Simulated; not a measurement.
The elements of this relaxed trial crystal are hidden behind letters.

```
lattice vectors (Å)
   5.6590    0.0000    0.0000
   0.0000    5.6590    0.0000
   0.0000    0.0000    5.6590
fractional positions
X 0.7566 0.7566 0.7566
X 0.7566 0.2434 0.2434
X 0.2434 0.7566 0.2434
X 0.2434 0.2434 0.7566
Z 0.5000 0.5000 0.0000
Z 0.5000 0.0000 0.5000
Z 0.0000 0.5000 0.5000
Q 0.0000 0.0000 0.0000
```

Computed with DFT PBE, scalar-relativistic, plane waves, PAW. Cutoff 420 eV, Γ-centred 6×6×6 mesh (8-atom cell), Gaussian smearing of 0.02 eV, no spin polarisation.

- Space group: P-43m (No. 215)
- Conventional cell: a = 5.659 Å
- Volume per atom: 22.65 Å³
- Density: 4.86 g/cm³
- Formation energy: −0.734 eV/atom
- Gap on the 6×6×6 mesh of the 8-atom cell: 1.32 eV

Energies are uncorrected and count from the elements' standard states at the same level.

Question: X is a d-block element of period 4, Z is a p-block element of period 4 and Q is a p-block element of period 3. Which elements are they?

Answer: X = Zn, Z = Se, Q = S, so the formula is Zn4Se3S. Density times volume gives a mean mass of 4.86 × 22.65/1.6605 = 66.3 u per atom, and this set has 66.3 u. Around Zn lie 1 S at 2.39 Å and 3 Se at 2.47 Å; around Se lie 4 Zn at 2.47 Å; S is surrounded by 4 Zn at 2.39 Å. Other sets within the hints have nearly the same mass, so mass alone doesn't settle it; this one was computed.

Kohn–Sham gaps at this level usually fall short of measured ones. A structure relaxed within its symmetry needn't be a true minimum.

Wall time of the runs with 8 atoms in the input, where recorded: PBE single point, 10 s; PBE cell relaxation (2 runs), 50 to 81 s each. They ran on one thread of Arm Neoverse V1. Launch command: `dft run input.yaml --threads 1 --pin off --max-ram 2560MiB --backend cpu --events-out ev --progress --plain --runs-dir out`. Each time covers all that its run computed. The hosts were shared, and the program was a development build.
